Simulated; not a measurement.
The polar optical mode of RbCl at 1.1 GPa, worked through

All numbers below come from DFT LDA, scalar-relativistic, plane waves, PAW. Settings: 420 eV plane-wave cutoff, Γ-centred 6×6×6 mesh, fixed occupations. No spin polarisation. Phonons by linear response, acoustic sum rule imposed.

The cell is fixed (symmetry leaves no force on the atoms) and stands under 1.1 GPa:
```cif
data_structure
_symmetry_space_group_name_H-M 'Pm-3m'
_symmetry_Int_Tables_number 221
_cell_length_a 3.7395
_cell_length_b 3.7395
_cell_length_c 3.7395
_cell_angle_alpha 90.000
_cell_angle_beta 90.000
_cell_angle_gamma 90.000
_cell_volume 52.29
loop_
_atom_site_label
_atom_site_type_symbol
_atom_site_symmetry_multiplicity
_atom_site_Wyckoff_symbol
_atom_site_fract_x
_atom_site_fract_y
_atom_site_fract_z
_atom_site_occupancy
Rb1 Rb 1 a 0.00000 0.00000 0.00000 1
Cl1 Cl 1 b 0.50000 0.50000 0.50000 1
```

The cell is the ideal cubic caesium chloride prototype; this isn't the usual structure of the compound.

Linear response gives ν_TO = 132.5 cm⁻¹, Born charges ±1.234 e (positive on Rb) and ε∞ = 2.962. The primitive cell holds 52.293 Å³, and the masses are 85.468 and 35.450 amu.

Problem. Find ν_LO and the static dielectric constant.

Solution. The long-wave field adds a restoring force: ω_LO² − ω_TO² = Z*²e²/(ε_vac ε∞ μV). In these units ν_LO² − ν_TO² = 4.92064×10⁷ Z*²/(μ V ε∞) cm⁻², with μ = m₁m₂/(m₁ + m₂) = 25.057 amu: 19305 cm⁻². So ν_LO = √(132.5² + 19305) = 192.0 cm⁻¹, and the run gives 192.0. Lyddane–Sachs–Teller then gives ε0 = ε∞ (ν_LO/ν_TO)² = 6.22, against 6.22 in the run (it forms both from the same three quantities, so the match checks the arithmetic only). Between ν_TO and ν_LO the dielectric function is negative and an undamped crystal reflects fully: a reststrahlen band from 52.1 to 75.5 μm.

Problem. What do the Clausius–Mossotti polarisability and the Szigeti charge come to?

Solution. With the Lorentz local field, α = (3V/4π)(ε∞ − 1)/(ε∞ + 2) = 4.94 Å³ for the pair, and e_S = 3Z*/(ε∞ + 2) = 0.75 e. The Born charge includes the electrons' response to the dipole's own local field, and e_S takes that enhancement out. The Lorentz field assumes point-like polarisable ions, a fair picture at this small ε∞.

Problem. How strongly does a slow electron couple to the LO mode?

Solution. For one isotropic parabolic band, Fröhlich's constant is α_F = (1/ε∞ − 1/ε0) √(m* Ry/ħω_LO), with Ry = 13.606 eV, ħω_LO = 23.8 meV and m* in free-electron masses: α_F = 0.1769 × 23.91 × √m* = 4.23 √m*. The band mass isn't part of this run; for m* = 0.1, 0.3 and 1 it gives 1.34, 2.32, 4.23. In weak coupling the polaron lies α_F ħω_LO below the band edge (55 meV at m* = 0.3) with a mass m*(1 + α_F/6); past α_F of about 5 or 6 that expansion fails. A semilocal functional's ε∞ tends to be too large, which taken alone lowers α_F.

Cost: 1 run of about 0.47 core-minutes, on Arm Neoverse N1 (shared hosts).